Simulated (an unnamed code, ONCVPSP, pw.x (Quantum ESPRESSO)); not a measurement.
## Th: does the ONCV potential hold in the solid?

Th (Z = 90), optimised norm-conserving Vanderbilt (ONCV), made with ONCVPSP 4.0.1.1 (patched build) (PBEsol, scalar-relativistic). Core [Xe] 4f14 5d10, reference 6s2 6p6 6d2 7s2. Waves: 6s+7s: rc 2.60 bohr, ncon 4, nbas 8, qcut 4.4 1/bohr, 2 projectors; 6p: rc 2.35 bohr, ncon 4, nbas 7, qcut 5.5 1/bohr, 1 projector; 6d: rc 4.00 bohr, ncon 4, nbas 8, qcut 3.4 1/bohr, 2 projectors, debl 2.2 Ha; f scattering state at 0.4 Ha: rc 4.10 bohr, ncon 4, nbas 8, qcut 3 1/bohr, 2 projectors, debl 0.3 Ha. Local part: polynomial inside 1.50 bohr (lpopt 1, dvloc0 0 Ha). Core correction: Teter function, fcfact 2.75, rcfact 1.65.

In the f channel the program set the typed energies aside and used -0.141, 0.159 Ha.

Crystal test: bcc Th in pw.x 7.5, no spin, 12³ k-points, Fermi–Dirac smearing 0.01 Ry, cutoffs 50/200 Ry. The reference is all-electron LAPW (unnamed code) with the same functional, mesh and smearing; V0 and B0 come from Birch–Murnaghan fits to the pressures at five volumes. Errors are pseudo minus all-electron; Δ is the rms difference of the E(V) curves that follow from these fits, minima aligned, over ±6 % about the mean V0. Mesh and smearing are coarse, so the numbers serve the comparison and aren't converged zero-temperature values; the lattice is a test structure that the element need not adopt.

| V (Å³/atom) | P all-electron (GPa) | P pseudo (GPa) |
| --- | --- | --- |
| 31.235 | -0.52 | -13.65 |
| 32.057 | -2.09 | -13.52 |
| 32.879 | -3.48 | -13.49 |
| 33.701 | -4.70 | -13.50 |
| 34.523 | -5.77 | -13.54 |

The all-electron pressure does not pass through zero within these volumes, so pressures are compared.

Pseudopotential: mean pressure error (GPa): -10.23. The largest radius (4.10 bohr) exceeds half the bond length (3.30 bohr), so the spheres overlap, which is one possible source of error among others. This is a poor potential for the solid. The generator flags a localised state at positive energy (s at 15 eV). The pseudo pressure rises with volume over part of the range, a mechanical instability.

Question: At the middle volume, how do free energy and pressure move when the wave cutoff is lowered (ecutrho kept at four times it)?

Answer:

```
cutoff (Ry)  shift of F (meV/atom)  shift of P (GPa)
         22                 +156.3             -2.61
         30                  +24.9             -0.17
         40                   +5.4             -0.16
```

Input at the middle volume:

```
&control
  calculation='scf', prefix='x', pseudo_dir='./', outdir='./tmp', tstress=.true., disk_io='none'
/
&system
  ibrav=0, nat=1, ntyp=1, ecutwfc=50, ecutrho=200, nbnd=14,
  occupations='smearing', smearing='fd', degauss=0.01
/
&electrons
  conv_thr=1e-09, mixing_beta=0.4, electron_maxstep=70
/
ATOMIC_SPECIES
Th 1.0 Th.UPF
CELL_PARAMETERS angstrom
  -2.01814734 2.01814734 2.01814734
  2.01814734 -2.01814734 2.01814734
  2.01814734 2.01814734 -2.01814734
ATOMIC_POSITIONS crystal
Th 0.0000 0.0000 0.0000
K_POINTS automatic
12 12 12 0 0 0
```

```bash
pw.x < Th.scf.in > Th.scf.out
```

Lines of the output:

```
Message from routine setup:
     using ibrav=0 with symmetry is DISCOURAGED, use correct ibrav instead
     lattice parameter (alat)  =       6.6056  a.u.
     unit-cell volume          =     221.8785 (a.u.)^3
     number of electrons       =        12.00
     number of Kohn-Sham states=           14
     kinetic-energy cutoff     =      50.0000  Ry
     charge density cutoff     =     200.0000  Ry
     scf convergence threshold =      1.0E-09
     Exchange-correlation= PBESOL
     number of k points=    72  Fermi-Dirac smearing, width (Ry)=  0.0100
     iteration #  1     ecut=    50.00 Ry     beta= 0.40
     total energy              =     -79.31388131 Ry
     estimated scf accuracy    <       0.00939144 Ry
     iteration #  2     ecut=    50.00 Ry     beta= 0.40
     total energy              =     -79.31387524 Ry
     estimated scf accuracy    <       0.00127439 Ry
     iteration #  3     ecut=    50.00 Ry     beta= 0.40
     total energy              =     -79.31425209 Ry
     estimated scf accuracy    <       0.00001653 Ry
     iteration #  4     ecut=    50.00 Ry     beta= 0.40
     total energy              =     -79.31426678 Ry
     estimated scf accuracy    <       0.00000525 Ry
     iteration #  5     ecut=    50.00 Ry     beta= 0.40
     total energy              =     -79.31426692 Ry
     estimated scf accuracy    <       0.00000274 Ry
     iteration #  6     ecut=    50.00 Ry     beta= 0.40
     total energy              =     -79.31426751 Ry
     estimated scf accuracy    <       0.00000002 Ry
     iteration #  7     ecut=    50.00 Ry     beta= 0.40
     the Fermi energy is    14.6914 ev
!    total energy              =     -79.31426751 Ry
     estimated scf accuracy    <          7.9E-10 Ry
     smearing contrib. (-TS)   =      -0.01100475 Ry
     The total energy is F=E-TS. E is the sum of the following terms:
     one-electron contribution =       1.47949190 Ry
     hartree contribution      =       5.76406424 Ry
     xc contribution           =     -17.84145005 Ry
     ewald contribution        =     -68.70536886 Ry
     convergence has been achieved in   7 iterations
          total   stress  (Ry/bohr**3)                   (kbar)     P=     -134.88
     Message from routine punch:
     Nothing written, as per user request (disk_io='none')
```

The run at the middle volume (72 k-points, 7 iterations) took about 33 s on one core of a shared host (Neoverse-N1, 64 threads, 124 GiB, load 60).
